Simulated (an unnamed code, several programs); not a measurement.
CuCl (wurtzite), relaxed with PBE in the unnamed code (plane waves, PAW): it is hexagonal, P6_3mc (No. 186); a = 3.821 Å, c = 6.313 Å in the conventional setting, 19.96 Å³ an atom. Around Cu lie 4 Cl at 2.33–2.35 Å; around Cl lie 4 Cu at 2.33–2.35 Å. The cell was then scaled with its shape and fractional coordinates held, which makes it stiffer than a relaxed compression. Spin-unpolarised throughout. Whether this structure exists isn't addressed.

```tsv
V (Å³/atom)	E (meV/atom)
18.759	12.37
19.956	0.00
20.555	2.52
21.153	9.59
```

Problem. Pass a cubic E = c₀ + c₁u + c₂u² + c₃u³, with u = V − 20.106 Å³, through these points.

Solution. c₀ = 0.15, c₁ = +2.127, c₂ = 7.337, c₃ = -0.7243 (meV and Å³).

Problem. Where is the minimum, and what bulk modulus follows?

Solution. dE/du = 0 at u = -0.142, so V₀ = 19.96 Å³. B = V₀ d²E/dV² = 19.96 × (2c₂ + 6c₃u) = 19.96 × 15.292 = 305 meV/Å³, and 1 meV/Å³ is 0.16022 GPa: 49 GPa. A third-order Birch-Murnaghan fit to all five points gives 19.96 Å³ and 48 GPa.

Problem. Predict the energy and the pressure at the withheld volume, 19.357 Å³.

Solution. With u = -0.749: E ≈ 2.98 meV and P = −dE/dV ≈ +1.62 GPa. The run gives 2.91 meV and, from its stress, +1.60 GPa.

Run times: 5 of the runs behind this (PBE single point; inputs of 4 atoms) took 2.7 to 2.8 s of wall time each (median 2.8 s), on 2 threads of Arm Neoverse V1. Launch command: `dft run input.yaml --threads 2 --pin off --max-ram 2764MiB --backend cpu --events-out ev --progress --plain --runs-dir out`. The hosts were shared, so the times are rough. The unnamed code was a development build.
